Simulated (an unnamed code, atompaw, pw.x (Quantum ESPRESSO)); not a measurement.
Ge: does the PAW (atompaw) potential hold in the solid?

germanium (Ge), PAW, made with atompaw 4.2.0.5 (PBE, scalar-relativistic). Core [Ar] 3d10, reference 4s2 4p2. Waves: 4s (bound): rc 2.35 bohr; 4s channel at 0.5 Ry: rc 1.55 bohr; 4p (bound): rc 2.35 bohr; 4p channel at 0.1 Ry: rc 2.35 bohr; 4d channel at 0.2 Ry: rc 2.35 bohr. Local part: troulliermartins scheme with l = 3 at 0 Ry, radius 1.90 bohr. Core correction: smooth core density matched at 1.65 bohr. Augmentation charge: sinc compensation charge, radius 2.25 bohr; PAW radius 2.35 bohr; waves and projectors: custom rrkj gramschmidtortho.

Atomic tests: cutoffs needed: 8 Ry and 12 Ry (the cutoffs (Ry, on a coarse ladder) from which the occupation-weighted sum of valence levels, in a spherical-Bessel basis at the reference potential, stays within 10 and 1 mRy of its value at 400 Ry); ghost test: no extra level below or beside the all-electron valence levels (s, p, d, f tested) (spherical-Bessel basis up to 400 Ry, 20 bohr box); lowest eigenvalue of the overlap operator: 0.27 (s channel).

Crystal test: diamond Ge in pw.x 7.5, no spin, 8³ k-points, Fermi–Dirac smearing 0.01 Ry, cutoffs 40/400 Ry. The reference is all-electron LAPW (unnamed code) with the same functional, mesh and smearing; V0 and B0 come from Birch–Murnaghan fits to the pressures at five volumes. Errors are pseudo minus all-electron; Δ is the rms difference of the E(V) curves that follow from these fits, minima aligned, over ±6 % about the mean V0. Mesh and smearing are coarse, so the numbers serve the comparison and aren't converged zero-temperature values; the lattice is a test structure that the element need not adopt.

```
V (Å³/atom)  P all-electron (GPa)  P pseudo (GPa)
     22.753                  3.34            3.41
     23.352                  1.55            1.60
     23.951                  0.00            0.03
     24.550                 -1.34           -1.34
     25.149                 -2.50           -2.52
```

All-electron: a0 = 5.765 Å (V0 = 23.95 Å³/atom), B0 = 57.6 GPa.

Pseudopotential: mean pressure error (GPa): +0.02; a0 (Å): 5.766; a0 error (%): +0.01; B0 error (%): +1.4; Δ (meV/atom): 0.2.

At the middle volume, how do free energy and pressure move when the wave cutoff is lowered (ecutrho held at 400 Ry)?

| cutoff (Ry) | shift of F (meV/atom) | shift of P (GPa) |
| --- | --- | --- |
| 18 | +2.6 | +0.00 |
| 24 | +1.3 | -0.01 |
| 32 | +0.2 | +0.00 |

Input at the middle volume:

```
&control
  calculation='scf', prefix='x', pseudo_dir='./', outdir='./tmp', tstress=.true., disk_io='low'
/
&system
  ibrav=0, nat=2, ntyp=1, ecutwfc=40, ecutrho=400, nbnd=11,
  occupations='smearing', smearing='fd', degauss=0.01
/
&electrons
  conv_thr=1e-09, mixing_beta=0.4, electron_maxstep=70
/
ATOMIC_SPECIES
Ge 1.0 Ge.UPF
CELL_PARAMETERS angstrom
  0.00000000 2.88253474 2.88253474
  2.88253474 0.00000000 2.88253474
  2.88253474 2.88253474 0.00000000
ATOMIC_POSITIONS crystal
Ge 0.0000 0.0000 0.0000
Ge 0.2500 0.2500 0.2500
K_POINTS automatic
8 8 8 0 0 0
```

```bash
pw.x < Ge.scf.in > Ge.scf.out
```

Lines of the output:

```
Message from routine setup:
     using ibrav=0 with symmetry is DISCOURAGED, use correct ibrav instead
     lattice parameter (alat)  =       7.7035  a.u.
     unit-cell volume          =     323.2587 (a.u.)^3
     number of electrons       =         8.00
     number of Kohn-Sham states=           11
     kinetic-energy cutoff     =      40.0000  Ry
     charge density cutoff     =     400.0000  Ry
     scf convergence threshold =      1.0E-09
     Exchange-correlation= SLA PW PBX PBC
     number of k points=    29  Fermi-Dirac smearing, width (Ry)=  0.0100
     iteration #  1     ecut=    40.00 Ry     beta= 0.40
     total energy              =    -328.71860732 Ry
     estimated scf accuracy    <       0.06556029 Ry
     iteration #  2     ecut=    40.00 Ry     beta= 0.40
     total energy              =    -328.25083004 Ry
     estimated scf accuracy    <       0.00946506 Ry
     iteration #  3     ecut=    40.00 Ry     beta= 0.40
     total energy              =    -328.26191836 Ry
     estimated scf accuracy    <       0.00614988 Ry
     iteration #  4     ecut=    40.00 Ry     beta= 0.40
     total energy              =    -328.23444599 Ry
     estimated scf accuracy    <       0.06385916 Ry
     iteration #  5     ecut=    40.00 Ry     beta= 0.40
     total energy              =    -328.23912803 Ry
     estimated scf accuracy    <       0.00113507 Ry
     iteration #  6     ecut=    40.00 Ry     beta= 0.40
     total energy              =    -328.23947198 Ry
     estimated scf accuracy    <       0.00158730 Ry
     iteration #  7     ecut=    40.00 Ry     beta= 0.40
     total energy              =    -328.23924962 Ry
     estimated scf accuracy    <       0.00040598 Ry
     iteration #  8     ecut=    40.00 Ry     beta= 0.40
     total energy              =    -328.23930382 Ry
     estimated scf accuracy    <       0.00000070 Ry
     iteration #  9     ecut=    40.00 Ry     beta= 0.40
     total energy              =    -328.23931531 Ry
     estimated scf accuracy    <       0.00000005 Ry
     iteration # 10     ecut=    40.00 Ry     beta= 0.40
     total energy              =    -328.23931523 Ry
     estimated scf accuracy    <       0.00000016 Ry
     iteration # 11     ecut=    40.00 Ry     beta= 0.40
     total energy              =    -328.23931521 Ry
     estimated scf accuracy    <       0.00000004 Ry
     iteration # 12     ecut=    40.00 Ry     beta= 0.40
     total energy              =    -328.23931522 Ry
     estimated scf accuracy    <          2.7E-09 Ry
     iteration # 13     ecut=    40.00 Ry     beta= 0.40
     total energy              =    -328.23931522 Ry
     estimated scf accuracy    <          6.8E-09 Ry
     iteration # 14     ecut=    40.00 Ry     beta= 0.40
     total energy              =    -328.23931521 Ry
     estimated scf accuracy    <       0.00000001 Ry
     iteration # 15     ecut=    40.00 Ry     beta= 0.40
     the Fermi energy is     5.1766 ev
!    total energy              =    -328.23931522 Ry
     estimated scf accuracy    <          7.1E-10 Ry
     smearing contrib. (-TS)   =      -0.00080552 Ry
     convergence has been achieved in  15 iterations
          total   stress  (Ry/bohr**3)                   (kbar)     P=        0.25
```

The run at the middle volume (29 k-points, 15 iterations) took about 26 s on one core of a shared host (Intel(R) Xeon(R) Platinum 8259CL CPU @ 2.50GHz, 96 threads, 755 GiB, load 49).
